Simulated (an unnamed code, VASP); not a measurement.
# Cross-check of Ru (free-standing square Ru monolayer, spacing 2.603 A) between VASP and the unnamed code

Wanted: the spread between two codes on one cell, functional and k mesh. The cell is taken from a series of runs on this material, whose earlier steps may have relaxed, scaled, displaced or heated it; both programs get it as it stands.

Calculated with the unnamed code; plane waves, with VASP 6.6.1 beside it; PBE.

### 1. The structure

The cell holds 1 atom: 1 Ru. Cell: a = 2.328 Å, b = 2.328 Å, c = 14.000 Å, α = 90.0°, β = 90.0°, γ = 90.0°. As first built, before any earlier steps moved the atoms or strained the cell (in the runner's words): model lattice. Vacuum lies along c.

Structure file:

```xyz
1
Lattice="2.3282 0.0000 0.0000 0.0000 2.3282 0.0000 0.0000 0.0000 14.0000" Properties=species:S:1:pos:R:3
Ru    0.0000    0.0000    7.0000
```

### 2. VASP: single point, PBE, pair 1

With cell and atoms fixed, the geometry can't cause a difference; cores, projectors, grids and the points listed under the comparison can.

Lines of VASP's logs that name or quote its potential files are left out.

Input file INCAR:

```
SYSTEM = Ru
PREC = Accurate
ENCUT = 500
EDIFF = 1E-06
NELM = 120
ISMEAR = -1
SIGMA = 0.05
LREAL = .FALSE.
ALGO = Normal
GGA = PE
NBANDS = 13
LASPH = .TRUE.
LORBIT = 11
LWAVE = .FALSE.
LCHARG = .FALSE.
ISIF = 2
GGA_COMPAT = .FALSE.
```

Input file POSCAR:

```
Ru
1.0
    2.3281939800      0.0000000000      0.0000000000
    0.0000000000      2.3281939800      0.0000000000
    0.0000000000      0.0000000000     14.0000000000
Ru
1
Direct
    0.0000000000      0.0000000000      0.5000000000
```

Input file KPOINTS:

```
Automatic mesh
0
Gamma
22 22 1
0 0 0
```

PAW data sets: Ru_pv (PBE family, release 64).

Run with:

```console
$ mpirun -np 1 vasp_std
```

Numbers of over 12 decimals in the logs are rounded to 6 here.

The program printed:

```text
[banner, memory and clock lines left out]
running    1 mpi-ranks, on    1 nodes
 distrk:  each k-point on    1 cores,    1 groups
 distr:  one band on    1 cores,    1 groups

 POSCAR found type information on POSCAR Ru
 POSCAR found :  1 types and       1 ions
 LDA part: xc-table for (Slater+PW92), standard interpolation
 POSCAR, INCAR and KPOINTS ok, starting setup
 FFT: planning ... GRIDC
 FFT: planning ... GRID_SOFT
 FFT: planning ... GRID
 WAVECAR not read
 entering main loop
       N       E                     dE             d eps       ncg     rms          rms(c)
DAV:   1     0.722775372914E+02    0.72278E+02   -0.83905E+03  2652   0.860E+02
DAV:   2    -0.596364108609E+01   -0.78241E+02   -0.73555E+02  2238   0.223E+02
DAV:   3    -0.717665358367E+01   -0.12130E+01   -0.11997E+01  2441   0.295E+01
DAV:   4    -0.719556202721E+01   -0.18908E-01   -0.18903E-01  2751   0.321E+00
DAV:   5    -0.719583543298E+01   -0.27341E-03   -0.27336E-03  2548   0.307E-01    0.106E+01
DAV:   6    -0.699465593363E+01    0.20118E+00   -0.52446E-01  2218   0.766E+00    0.464E+00
DAV:   7    -0.696445986513E+01    0.30196E-01   -0.37621E-02  2223   0.149E+00    0.122E+00
DAV:   8    -0.696080766920E+01    0.36522E-02   -0.32098E-03  2236   0.399E-01    0.118E-01
DAV:   9    -0.695995847206E+01    0.84920E-03   -0.36057E-04  2323   0.149E-01    0.370E-02
DAV:  10    -0.695946481546E+01    0.49366E-03   -0.11331E-04  2206   0.872E-02    0.243E-02
DAV:  11    -0.695928770816E+01    0.17711E-03   -0.87722E-05  2178   0.612E-02    0.125E-02
DAV:  12    -0.695943431561E+01   -0.14661E-03   -0.36755E-05  2098   0.242E-02    0.583E-03
DAV:  13    -0.695947763421E+01   -0.43319E-04   -0.17412E-05  2193   0.124E-02    0.475E-03
DAV:  14    -0.695962689140E+01   -0.14926E-03   -0.86689E-06  2127   0.101E-02    0.192E-03
DAV:  15    -0.695967086764E+01   -0.43976E-04   -0.46230E-06  2040   0.669E-03    0.120E-03
DAV:  16    -0.695968869339E+01   -0.17826E-04   -0.11550E-06  1798   0.259E-03    0.263E-04
DAV:  17    -0.695969070109E+01   -0.20077E-05   -0.59198E-08  1566   0.939E-04    0.106E-04
DAV:  18    -0.695969110149E+01   -0.40040E-06   -0.24444E-08  1587   0.422E-04
   1 F= -.69596911E+01 E0= -.69544051E+01  d E =-.105720E-01
```

OUTCAR, selected parts (step 2):

```text
ion  position               nearest neighbor table
   1  0.000  0.000  0.500-

  LATTYP: Found a simple tetragonal cell.
 ALAT       =     2.3281939800
 C/A-ratio  =     6.0132446524

 Subroutine GETGRP returns: Found 16 space group operations
 (whereof 16 operations were pure point group operations)

The static configuration has the point symmetry D_4h.

 Found     78 irreducible k-points:

   k-points           NKPTS =     78   k-points in BZ     NKDIM =     78   number of bands    NBANDS=     13

   dimension x,y,z NGX =    18 NGY =   18 NGZ =  108
   dimension x,y,z NGXF=    36 NGYF=   36 NGZF=  216

   ENCUT  =  500.0 eV  36.75 Ry    6.06 a.u.   4.24  4.24 25.53*2*pi/ulx,y,z

   NELECT =      14.0000    total number of electrons

 k-points in reciprocal lattice and weights: Automatic mesh
   0.00000000  0.00000000  0.00000000       0.002
   0.04545455  0.00000000  0.00000000       0.008
   0.09090909  0.00000000  0.00000000       0.008
   0.13636364  0.00000000  0.00000000       0.008
   0.18181818  0.00000000  0.00000000       0.008
   0.22727273  0.00000000  0.00000000       0.008
   0.27272727  0.00000000  0.00000000       0.008
   0.31818182  0.00000000  0.00000000       0.008
   0.36363636  0.00000000  0.00000000       0.008
[...]
0.50000000  0.45454545  0.00000000       0.008
   0.50000000  0.50000000  0.00000000       0.002

 average (electrostatic) potential at core
       1 -81.9259

 E-fermi :  -2.0738

 k-point     1 :       0.0000    0.0000    0.0000
  band No.  band energies     occupation
    ...
      2     -44.2235      2.00000
      3     -44.2235      2.00000
      4      -8.3449      2.00000
      5      -8.1770      2.00000
      6      -4.6505      2.00000
      7      -1.2352      0.00000
      8      -0.9055      0.00000
      9      -0.9055      0.00000
     10       0.7331      0.00000
     11       2.9157      0.00000
    ...

 k-point     2 :       0.0455    0.0000    0.0000
  band No.  band energies     occupation
    ...
      2     -44.2672      2.00000
      3     -44.2198      2.00000
      4      -8.2865      2.00000
      5      -8.0682      2.00000
      6      -4.6142      2.00000
      7      -1.6929      0.00098
      8      -0.8945      0.00000
      9      -0.5074      0.00000
     10       0.6416      0.00000
     11       2.9710      0.00000
    ...

 k-point     3 :       0.0909    0.0000    0.0000
  band No.  band energies     occupation
    ...
      3     -44.2089      2.00000
      4      -8.1869      2.00000
      5      -7.6747      2.00000
      6      -4.5059      2.00000
      7      -2.3394      1.99019
      8      -0.8624      0.00000
      9      -0.0172      0.00000
     10       0.3817      0.00000
     11       3.1370      0.00000
     12       4.1159      0.00000
    ...

  Total        1.8783272      1.8783272     -0.0109059      0.0000000     -0.0000000      0.0000000
  in kB       39.6566001     39.6566001     -0.2302526      0.0000000     -0.0000000      0.0000000
  external PRESSURE =      26.3609825 kB  Pullay stress =       0.0000000 kB

  energy-cutoff  :      500.00
  volume of cell :       75.89
      direct lattice vectors                 reciprocal lattice vectors
     2.328193980  0.000000000  0.000000000     0.429517475  0.000000000  0.000000000
     0.000000000  2.328193980  0.000000000     0.000000000  0.429517475  0.000000000
     0.000000000  0.000000000 14.000000000     0.000000000  0.000000000  0.071428571

 POSITION                                       TOTAL-FORCE (eV/Angst)
 -----------------------------------------------------------------------------------
      0.00000      0.00000      7.00000         0.000000      0.000000      0.000000
 -----------------------------------------------------------------------------------
    total drift:                                0.000000      0.000000      0.000000

  FREE ENERGIE OF THE ION-ELECTRON SYSTEM (eV)
  ---------------------------------------------------
  free  energy   TOTEN  =        -6.9596911015 eV

  energy  without entropy=       -6.9491190907  energy(sigma->0) =       -6.95440510

 total charge
# of ion       s       p       d       tot
------------------------------------------
    1        0.425   6.200   6.164  12.788

[... 3 further parts left out ...]
```

### 3. The unnamed code: single point, PBE, pair 1

The unnamed code runs on its PAW soft_1 files.

The same cell, functional, mesh and smearing now go to the unnamed code.

Input file input.yaml:

```yaml
crystal:
  lattice:
    - [2.32819398, 0.0, 0.0]
    - [0.0, 2.32819398, 0.0]
    - [0.0, 0.0, 14.0]
  atoms:
    - { symbol: Ru, position: [0.0, 0.0, 0.5] }
kpoints:
  mp_grid: { grid: [22, 22, 1] }
hamiltonian:
  xc: pbe
  pseudopotentials: { kind: paw, paw: { folder: soft_1 } }
scf:
  occupations: { method: fermi_dirac, width: 0.05 }
  max_iter: 120
  convergence: { dr2_threshold: 1.0e-08 }
basis:
  ecutwfc: 420.0
output:
  stress: true
```

Run with:

```console
$ dft run input.yaml --threads 1 --pin off --max-ram 2560MiB --backend cpu --events-out ev --progress --plain --runs-dir out
```

The program printed:

```text
Warning: output.stress: scf.convergence.dr2_threshold = 1e-8 eV is looser than the 1e-10 eV advised for a printed stress (1e-10 eV for each atom of the cell: 1). What an SCF threshold leaves in a stress goes as its square root, and in the free energy as the threshold itself, and one threshold admits the most on a small cell: [figures from the program's tests cut] Set scf.convergence.dr2_threshold to 1e-10 eV or tighter. The threshold is an SCF's pass mark: one that does not reach it within its budget of iterations ends unconverged, or closes short of it on a stop that the run arms, and scf.convergence.dr2_threshold's page says what that costs each kind of run
Engine: dft, aarch64-unknown-linux-gnu
Pseudopotentials: kind: paw
Pseudopotential: Ru, paw, valence charge 16, recommended cutoff 420 eV (normal), soft_1/Ru.paw
Functional definition: PBE
  parameter kappa = 0.804
  parameter beta = 0.066725
  exchange = pbe_x(kappa = kappa, mu = beta*pi^2/3)
  correlation = pbe_c(beta = beta)
Crystal: 1 atoms, lattice volume = 75.887 Å³
Basis set: ecut = 420 eV, 1475 PW (Γ)
Bands: 12, of which v1, the nominal top of the filled ones, is band 8 counted from 1 (7 counted from 0)
Symmetry: 16 space group operations
Space group: P4/mmm (ITA 123), of the structure as read, at distance tolerance 4.2e-5 Å
k-points: 78 of 484
Non-local potential: Ru, projectors of the file, l = 0: 3, l = 1: 2, l = 2: 2, l = 3: 1
PAW form: soft (Blöchl's): semilocal exchange-correlation on the pseudo side does not see the compensation charge
PAW one-centre angular grid: Ru, 590 points (default); XC on 64 Gauss nodes
Initial density: superposition of atomic densities (neutral atoms: chi_scale 0, normalization atom)
Initial wavefunctions: pseudopotential atomic-orbital guess
Functional: x = pbe(κ = 0.804, μ = 0.219515), c = pbe(β = 0.066725)
SCF iter   1: F=—  HF=-5876.666424 eV  |F-HF|=—  |Δ(HF+E_count)|=         —  Δρ=3.43e-2  dr2=7.17e-1  ethr=3.10e-3  ⟨swp⟩=6.8  Hψ=6168  notcnv=0
preconditioner: auto → LDOS  [metal: Δε(μ)=0.024 eV  Ē_g=7.855 eV  σ=0.050 eV  W_gap=0.12  n_scr=8 (ndim 8)  ℏωp=12.1 eV  f_vac=0.675  D(μ)=1.22/eV (n_scr^D=6)  β→1.0]
SCF iter   2: F=—  HF=-5876.525149 eV  |F-HF|=—  |Δ(HF+E_count)|=   1.41e-1  Δρ=2.20e-2  dr2=3.02e-1  ethr=3.10e-3  ⟨swp⟩=2.9  Hψ=2630  notcnv=0
SCF iter   3: F=—  HF=-5876.461805 eV  |F-HF|=—  |Δ(HF+E_count)|=   6.33e-2  Δρ=4.44e-3  dr2=1.23e-2  ethr=1.88e-3  ⟨swp⟩=3.0  Hψ=1962  notcnv=0
SCF iter   4: F=—  HF=-5876.459550 eV  |F-HF|=—  |Δ(HF+E_count)|=   2.26e-3  Δρ=6.60e-4  dr2=1.97e-4  ethr=7.67e-5  ⟨swp⟩=2.8  Hψ=1910  notcnv=0
SCF iter   5: F=—  HF=-5876.459632 eV  |F-HF|=—  |Δ(HF+E_count)|=   8.26e-5  Δρ=1.19e-4  dr2=4.05e-6  ethr=1.23e-6  ⟨swp⟩=2.5  Hψ=1842  notcnv=0
SCF iter   6: F=—  HF=-5876.459639 eV  |F-HF|=—  |Δ(HF+E_count)|=   7.30e-6  Δρ=1.58e-5  dr2=1.64e-7  ethr=2.53e-8  ⟨swp⟩=2.1  Hψ=1349  notcnv=0
SCF iter   7: F=-5876.459640 eV  HF=-5876.459640 eV  |F-HF|=2.78e-9  |Δ(HF+E_count)|=   1.46e-7  Δρ=1.82e-6  dr2=1.25e-9  ethr=6.25e-11  ⟨swp⟩=6.8  Hψ=3944  notcnv=0
SCF 1 converged in 7 iterations: F = -5876.459640 eV  dr2 = 1.25e-9
  greatest PAW one-centre occupation: 1.000 electrons in one spin orbital (limit 2), on the Ru atom at site 0 (counted from 0), in its partial waves of l = 0
SCF converged after 7 iterations
Free energy (F): -5876.459640 eV
Harris-Foulkes:  -5876.459640 eV  (|F-HF|=2.78e-9)
Internal energy: -5876.449036 eV  (E = F + TS)
E sigma→0 (E₀):  -5876.454338 eV
Entropy (-TS):   -0.010604 eV (-10.604 meV/atom)
Fermi energy:    -0.192266 eV
--- Per-component energies (eV) ---
  E_band       = -428.384598
  E_kinetic    = 460.244104
  E_local      = -9156.101484  (includes V_loc(G=0)·N_el)
  E_nonlocal   = 418.190210
  E_hartree    = 4175.223900
  E_xc         = -168.029411
  E_vxc        = -212.234514  (∫ρ·V_xc dr)
  E_paw        = -3503.436965  (= ΣΔE_a)
  E_vpaw       = -288.929970  (= ΣTr[D̂ρ^β])
  E_aug_tail   = 0.000653  (compensation charges beyond the density's cutoff)
  E_ewald      = 1897.459957
  E_smearing   = -0.010604  (= −TS)
  E_closure    = -0.000000  (closes the sum)
  Σ components = -5876.459640   (vs F -5876.459640, Δ=0.00e0)
--- Stress (GPa, compression-positive) ---
        3.859618       0.000000       0.000000
        0.000000       3.859618       0.000000
        0.000000       0.000000      -0.001271
  P = ⅓ Tr σ = 2.5727 GPa (25.727 kbar)
```

Elapsed: 2.6 s, on 1 thread of Arm Neoverse V2, shared host; peak memory 0.33 GiB.

### 4. Differences

Known differences besides the potentials themselves: the data sets hold 16 valence electrons in the unnamed code (on its PAW soft_1 files) and 14 in VASP; the cutoff is 420 eV in the unnamed code and 500 eV in VASP. Total energies have different zeros and are not compared.

Compared:

| quantity | unnamed code | VASP | difference |
| --- | --- | --- | --- |
| pressure (GPa) | 2.57 | 2.64 | -0.06 |

Where the cell holds vacuum, a pressure given here is an average over it and none of the material.

### 5. The unnamed code: single point, PBE, pair 2

With cell and atoms fixed, the geometry can't cause a difference; cores, projectors, grids and the points listed under the comparison can.

The cell is taken from a series of runs on this material, whose earlier steps may have relaxed, scaled, displaced or heated it; both programs get it as it stands.

input.yaml: that of step 3 with these lines changed.

```diff
@@ -2,4 +2,4 @@
   lattice:
-    - [2.32819398, 0.0, 0.0]
-    - [0.0, 2.32819398, 0.0]
+    - [2.42791677, 0.0, 0.0]
+    - [0.0, 2.42791677, 0.0]
     - [0.0, 0.0, 14.0]
```

The program printed:

```text
[...]
Crystal: 1 atoms, lattice volume = 82.527 Å³
Basis set: ecut = 420 eV, 1559 PW (Γ)
Bands: 12, of which v1, the nominal top of the filled ones, is band 8 counted from 1 (7 counted from 0)
Symmetry: 16 space group operations
[...]
k-points: 78 of 484
[...]
SCF iter   1: F=—  HF=-5876.704720 eV  |F-HF|=—  |Δ(HF+E_count)|=         —  Δρ=3.48e-2  dr2=8.71e-1  ethr=3.10e-3  ⟨swp⟩=6.2  Hψ=5841  notcnv=0
[...]
SCF iter   8: F=-5876.467781 eV  HF=-5876.467781 eV  |F-HF|=3.64e-12  |Δ(HF+E_count)|=   1.83e-8  Δρ=6.18e-7  dr2=2.61e-10  ethr=2.16e-11  ⟨swp⟩=2.8  Hψ=3558  notcnv=0
SCF 1 converged in 8 iterations: F = -5876.467781 eV  dr2 = 2.61e-10
[...]
SCF converged after 8 iterations
Free energy (F): -5876.467781 eV
[...]
Internal energy: -5876.453769 eV  (E = F + TS)
E sigma→0 (E₀):  -5876.460775 eV
Entropy (-TS):   -0.014012 eV (-14.012 meV/atom)
Fermi energy:    -0.660406 eV
[...]
--- Stress (GPa, compression-positive) ---
       -2.804045       0.000000       0.000000
        0.000000      -2.804045       0.000000
        0.000000       0.000000      -0.001025
  P = ⅓ Tr σ = -1.8697 GPa (-18.697 kbar)
```

Run time: 3.8 s. Hardware: 1 thread of Arm Neoverse V2, shared host; peak memory 0.34 GiB.

### 6. VASP: single point, PBE, pair 2

The same cell, functional, mesh and smearing now go to VASP, with its own data sets.

INCAR is that of step 2.

Input file POSCAR:

```
Ru
1.0
    2.4279167700      0.0000000000      0.0000000000
    0.0000000000      2.4279167700      0.0000000000
    0.0000000000      0.0000000000     14.0000000000
Ru
1
Direct
    0.0000000000      0.0000000000      0.5000000000
```

KPOINTS is that of step 2.

Run with:

```console
$ mpirun -np 1 vasp_std
```

The program printed:

```text
[... set-up lines as in an earlier step ...]
 entering main loop
       N       E                     dE             d eps       ncg     rms          rms(c)
DAV:   1     0.645667412991E+02    0.64567E+02   -0.81881E+03  2684   0.843E+02
DAV:   2    -0.594872212567E+01   -0.70515E+02   -0.65870E+02  2278   0.210E+02
DAV:   3    -0.720956673292E+01   -0.12608E+01   -0.12355E+01  2343   0.286E+01
DAV:   4    -0.722892989664E+01   -0.19363E-01   -0.19355E-01  2848   0.314E+00
[...]
DAV:  16    -0.697149838046E+01   -0.58780E-05   -0.14634E-07  1632   0.109E-03    0.216E-04
DAV:  17    -0.697150104284E+01   -0.26624E-05   -0.15003E-07  1527   0.109E-03    0.405E-05
DAV:  18    -0.697150112299E+01   -0.80148E-07   -0.69846E-09  1639   0.265E-04
   1 F= -.69715011E+01 E0= -.69644836E+01  d E =-.140351E-01
```

(Continued in part 2 of 2.)

[Lines on the potential files, build, host, timing and source positions are cut from VASP's logs without a mark.]

[Logs are printed without paths, hosts, clocks, repeated set-up lines and the standing remarks that a program may print on its own settings, such as how far it seeks lower states.]

[Hosts, paths, dates, database ids (printed as entryN), source tags and the programs' standing remarks are cut or masked in the printed files.]

[VASP runs that did not converge can be left out without a line of their own.]
